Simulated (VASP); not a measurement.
# WS2 in VASP: single point with PBEsol+D3(BJ)

Aim: the single point of WS2 with PBEsol+D3(BJ).

All numbers are computed with VASP 6.6.1; they aren't measurements. Logs are shortened: lines on timing, memory, paths and dates and some standing lists are left out, and cuts for length are marked.

## 1. The structure

The cell holds a slab with vacuum, 3 atoms: a = 3.124 Å, b = 3.124 Å, c = 25.048 Å, α = 90.00°, β = 90.00°, γ = 120.00°.

The cell was built by a generator and needn't be a form met in nature.

## 2. Single point, PBEsol+D3(BJ)

The input, INCAR:

```
PREC     = Accurate       # precision mode
ENCUT    = 520            # plane-wave cutoff, eV
EDIFF    = 1E-6           # SCF threshold, eV
ISMEAR   = 0              # smearing method
SIGMA    = 0.04           # smearing width, eV
LREAL    = False          # projectors in reciprocal space
LASPH    = True           # aspherical terms in the spheres
NELM     = 100            # most SCF steps
ALGO     = Normal         # electronic algorithm
ISIF     = 2              # what is computed and relaxed
LWAVE    = False          # write WAVECAR
LCHARG   = False          # write CHGCAR
LDIPOL   = True         
IDIPOL   = 3            
DIPOL    = 0.5 0.5 0.649
GGA      = PS             # functional
IVDW     = 12             # dispersion correction
NBANDS   = 20             # bands
```

The input, KPOINTS:

```
regular mesh
0
Gamma
  12 12 1
```

The input, POSCAR:

```
WS2
1.0
    3.1236330269      0.0000000000      0.0000000000
   -1.5618165135      2.7051455534      0.0000000000
    0.0000000000      0.0000000000     25.0475626166
S W
2 1
Direct
    0.3333333333      0.6666666667      0.5852230803
    0.3333333333      0.6666666667      0.7119560334
    0.6666666667      0.3333333333      0.6493103528
```

Potentials or basis: VASP PAW PBE potentials, release 64 (S, W_sv).

Launch:

```console
cat potpaw_PBE.64/S/POTCAR potpaw_PBE.64/W_sv/POTCAR > POTCAR
mpirun -np 1 vasp_std > vasp.out
```

OUTCAR:

```text
PREC = Accurate
   ENCUT = 520
   EDIFF = 1E-6
   ISMEAR = 0
   LREAL = False
   LASPH = True
   NELM = 100
   ISIF = 2
   GGA = PS
   IVDW = 12
 IVDW          = 12

 ion  position               nearest neighbor table
   1  0.333  0.667  0.585-   3 2.41   3 2.41   3 2.41
   2  0.333  0.667  0.712-   3 2.39   3 2.39   3 2.39
   3  0.667  0.333  0.649-   2 2.39   2 2.39   2 2.39   1 2.41   1 2.41   1 2.41

  LATTYP: Found a hexagonal cell.
 ALAT       =     3.1236330269
 C/A-ratio  =     8.0187276805

  Lattice vectors:

 A1 = (   3.1236330269,   0.0000000000,   0.0000000000)
 A2 = (  -1.5618165135,   2.7051455534,   0.0000000000)
 A3 = (   0.0000000000,   0.0000000000,  25.0475626166)

Analysis of symmetry for initial positions (statically):
=====================================================================
 Subroutine PRICEL returns:
 Original cell was already a primitive cell.

 Routine SETGRP: Setting up the symmetry group for a
 hexagonal supercell.

 Subroutine GETGRP returns: Found  6 space group operations
 (whereof  6 operations were pure point group operations)
 out of a pool of 24 trial point group operations.

The static configuration has the point symmetry C_3v.

Analysis of symmetry for dynamics (positions and initial velocities):
=====================================================================
 Subroutine PRICEL returns:
 Original cell was already a primitive cell.

 Routine SETGRP: Setting up the symmetry group for a
 hexagonal supercell.

 Subroutine GETGRP returns: Found  6 space group operations
 (whereof  6 operations were pure point group operations)
 out of a pool of 24 trial point group operations.

The dynamic configuration has the point symmetry C_3v.

 Subroutine INISYM returns: Found  6 space group operations
 (whereof  6 operations are pure point group operations),
 and found     1 'primitive' translations

----------------------------------------------------------------------------------------

                                     Primitive cell

  volume of cell :     211.6489

  direct lattice vectors                    reciprocal lattice vectors
     3.123633027  0.000000000  0.000000000     0.320140039  0.184832938  0.000000000
    -1.561816513  2.705145553  0.000000000     0.000000000  0.369665876  0.000000000
     0.000000000  0.000000000 25.047562617     0.000000000  0.000000000  0.039924044

  length of vectors
     3.123633027  3.123633027 25.047562617     0.369665876  0.369665876  0.039924044

  position of ions in fractional coordinates (direct lattice)
     0.333333333  0.666666667  0.585223080
     0.333333333  0.666666667  0.711956033
     0.666666667  0.333333333  0.649310353

[... 81 lines left out ...]
   PSTRESS=    0.0 pullay stress
   NELECT =      26.0000    total number of electrons
   NUPDOWN=      -1.0000    fix difference up-down
   EMIN   =  10.00;   EMAX   =-10.00  energy-range for DOS
   EFERMI =   0.00;   METHOD = LEGACY
   ISMEAR =     0;   SIGMA  =   0.04  broadening in eV -4-tet -1-fermi 0-gaus
   EFERMI_NEDOS =   21; number of points for ismear=-14 and -15
   IALGO  =     38    algorithm
   IMIX   =      4    mixing-type and parameters
     AMIX     =   0.40;   BMIX     =  1.00
     AMIX_MAG =   1.60;   BMIX_MAG =  1.00
  volume/ion in A,a.u.               =      70.55       476.09
  Fermi-wavevector in a.u.,A,eV,Ry     =   0.813818  1.537893  9.011133  0.662300
  Thomas-Fermi vector in A             =   1.923612
   LORBIT       =      0    0 simple, 1 ext, 2 COOP (PROOUT), +10 PAW based schemes
   GGA     = PS    functional components
   LHFCALC =     F    Hartree Fock is set to
   AEXX    =    0.0000 exact exchange contribution
   IVDW    =    12    specifies the selected vdW correction
   LEPSILON=     F    determine dielectric tensor
   LRPA    =     F    only Hartree local field effects (RPA)
 non-spin polarized calculation
 Gauss-broadening in eV      SIGMA  =   0.04
  energy-cutoff  :      520.00
  volume of cell :      211.65
 maximum number of plane-waves:      5726
 NGX is ok and might be reduce to    24
   NGX = 11   NGY = 11   NGZ = 93

 dipolmoment           0.000000      0.000000     -0.000975 electrons x Angstroem

 number of electron      25.9999996 magnetization

 dipolmoment           0.000000      0.000000      0.000901 electrons x Angstroem

 Free energy of the ion-electron system (eV)
  ---------------------------------------------------
  ext. energy  EPLUGINS =         0.00000000
  ---------------------------------------------------
  free energy    TOTEN  =       -25.23491285 eV

  energy without entropy =      -25.23491285  energy(sigma->0) =      -25.23491285

 E-fermi :  -2.3719     XC(G=0):  -3.1584

 val. band max:       -2.5374207379   @ k =   0.3333   0.3333   0.0000
 cond. band min:      -0.6099658881   @ k =   0.1667   0.1667   0.0000
 fundamental gap:      1.9274548499
 Fermi energy:        -2.3719264420

 k-point     1 :       0.0000    0.0000    0.0000
  band No.  band energies     occupation
      1     -76.4408      2.00000
      2     -40.7312      2.00000
      3     -40.5065      2.00000
      4     -40.5065      2.00000
      5     -17.4606      2.00000
      6     -15.8241      2.00000
[... 426 lines left out ...]
     19       4.7248      0.00000
     20       6.8216      0.00000

------------------------ aborting loop because EDIFF is reached ----------------------------------------

 vacuum level on the upper side and lower side of the slab       (xc-potential included)         0.000        -0.019

 Edisp (eV)   -0.75529

 E8    (eV) :    -0.5091

  FORCE on cell =-STRESS in cart. coord.  units (eV):
  Direction    XX          YY          ZZ          XY          YZ          ZX
  --------------------------------------------------------------------------------------
  -------------------------------------------------------------------------------------
  Total      -0.29242    -0.29242    -0.89856     0.00000     0.00000     0.00000
  in kB      -2.21364    -2.21364    -6.80210     0.00000     0.00000     0.00000
  external pressure =       -3.74 kB  Pullay stress =        0.00 kB

 VOLUME and BASIS-vectors are now :
 -----------------------------------------------------------------------------
  energy-cutoff  :      520.00
  volume of cell :      211.65
      direct lattice vectors                 reciprocal lattice vectors
     3.123633027  0.000000000  0.000000000     0.320140039  0.184832938  0.000000000
    -1.561816513  2.705145553  0.000000000     0.000000000  0.369665876  0.000000000
     0.000000000  0.000000000 25.047562617     0.000000000  0.000000000  0.039924044

 POSITION                                       TOTAL-FORCE (eV/Angst)
 -----------------------------------------------------------------------------------
     -0.00000      1.80343     14.65841         0.000000     -0.000000      0.569840
     -0.00000      1.80343     17.83276         0.000000      0.000000      0.028895
      1.56182      0.90172     16.26364        -0.000000      0.000000     -0.598735
 -----------------------------------------------------------------------------------
    total drift:                                0.000000      0.000000      0.000206

  FREE ENERGIE OF THE ION-ELECTRON SYSTEM (eV)
  ---------------------------------------------------
  free  energy   TOTEN  =       -25.9902032225 eV

  energy  without entropy=      -25.9902032225  energy(sigma->0) =      -25.99020322

 vacuum level on the upper side and lower side of the slab         3.120         3.101
```

stdout:

```text
POSCAR found type information on POSCAR S W
 POSCAR found :  2 types and       3 ions
 scaLAPACK will be used
 -----------------------------------------------------------------------------
|                                                                             |
|                                                                             |
|     You enforced a specific xc type in the INCAR file but a different       |
|     I HOPE YOU KNOW WHAT YOU ARE DOING!                                     |
|                                                                             |
 -----------------------------------------------------------------------------

 LDA part: xc-table for (Slater+PW92), standard interpolation
 POSCAR, INCAR and KPOINTS ok, starting setup
 FFT: planning ... GRIDC
 FFT: planning ... GRID_SOFT
 FFT: planning ... GRID
 WAVECAR not read
 entering main loop
```

Run time: 51 s. Hardware: 1 thread of Intel Xeon 6975P-C (Granite Rapids), shared host; peak memory 0.34 GiB.

What came out:

* Free energy: -25.9902 eV
* Largest force: 0.599 eV/Å
* Band gap on the k mesh: 1.93 eV, indirect (least direct gap 2.08 eV)
* Dispersion energy per atom: -0.252 eV

Forces in eV/Å, atoms in the order of the input:
```
S    0.000  0.000  0.570
S    0.000  0.000  0.029
W    0.000  0.000 -0.599
```

Levels at points of the mesh, in eV from the valence-band top:
```tsv
k point	band 9	band 10	band 11	band 12	band 13	band 14	band 15	band 16	band 17	band 18
(0.00, 0.00, 0.00)	-2.75	-2.33	-1.45	-1.45	-0.28	3.01	3.01	3.18	3.18	5.13
(0.50, 0.00, 0.00)	-4.55	-3.37	-2.30	-1.10	-1.00	3.12	3.44	4.05	4.82	5.25
```

Caveat: the PAW data sets were made with another functional, which shifts forces and pressure a little; spin-orbit coupling is left out, which moves the levels of the heavy elements.
